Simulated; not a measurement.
## Energy, volume and coordination in AlIn₃Sb₂

All numbers below come from DFT PBE, scalar-relativistic, plane waves, PAW. All cells share a 420 eV cutoff and Γ-centred k meshes spaced at most about 0.3 Å⁻¹ (about 0.25 or finer for metals, 2π included). No spin polarisation.

Temperature and zero-point effects are left out. Rows are sorted by volume; energies count from the lowest form computed. Coordination counts Sb atoms around Al and In (those within 1.25 times the shortest such distance or 1.15 times the sum of covalent radii; the shortest distance is added where it is long for a bond; a slash parts the counts of unlike sites).

| row | form | source | atoms | coordination | V (Å³/atom) | gap on mesh (eV) | ΔE (meV/atom) |
| --- | --- | --- | --- | --- | --- | --- | --- |
| 1 | P-6m2 | invented | 6 | Al 6 from 3.4 Å, In 6 from 3.4 Å/6 from 3.5 Å | 26.8 | 0 | 0 |
| 2 | P6/mmm | invented | 6 | Al 6 from 3.4 Å, In 4 from 3.4 Å | 29.6 | 0 | ? |
| 3 | P6/mmm | invented | 6 | Al 6 from 3.6 Å, In 4 | 29.9 | 0 | 191 |
| 4 | P4/mmm | invented | 6 | Al 4, In 2/8 from 4.2 Å | 33.2 | 0 | 182 |
| 5 | R-3m | invented | 6 | Al 2, In 2 | 45.1 | 0 | 412 |

The cell of row 2:

```cif
data_structure
_symmetry_space_group_name_H-M 'P6/mmm'
_symmetry_Int_Tables_number 191
_cell_length_a 5.9260
_cell_length_b 5.9260
_cell_length_c 5.8461
_cell_angle_alpha 90.000
_cell_angle_beta 90.000
_cell_angle_gamma 120.000
_cell_volume 177.80
loop_
_atom_site_label
_atom_site_type_symbol
_atom_site_symmetry_multiplicity
_atom_site_Wyckoff_symbol
_atom_site_fract_x
_atom_site_fract_y
_atom_site_fract_z
_atom_site_occupancy
Al1 Al 1 b 0.00000 0.00000 0.50000 1
In1 In 3 f 0.50000 0.00000 0.00000 1
Sb1 Sb 2 d 0.33333 0.66667 0.50000 1
```

Question: Estimate the missing energy, and say where the row ranks.

Answer: 185 meV/atom, which puts it level, within the accuracy, with row 4 and below row 3. Counting Sb atoms around Al and In, row 2 has Al 6 from 3.4 Å, In 4 from 3.4 Å and the lowest form (row 1) has Al 6 from 3.4 Å, In 6 from 3.4 Å/6 from 3.5 Å. The lowest form (row 1) holds Sb–Sb pairs (shortest 3.02 Å); in row 2 the shortest Sb–Sb distance is 3.42 Å, near bonding range too.

An observed structure of this formula, if there is one, may be missing.

The k mesh leaves some 4 meV/atom of noise in the energy of each metallic cell. These runs have no spin–orbit coupling, which can matter for Sb. Cells relaxed within their symmetry can be saddle points. Some candidate types were left out of the draw beforehand, so a known form may be missing.
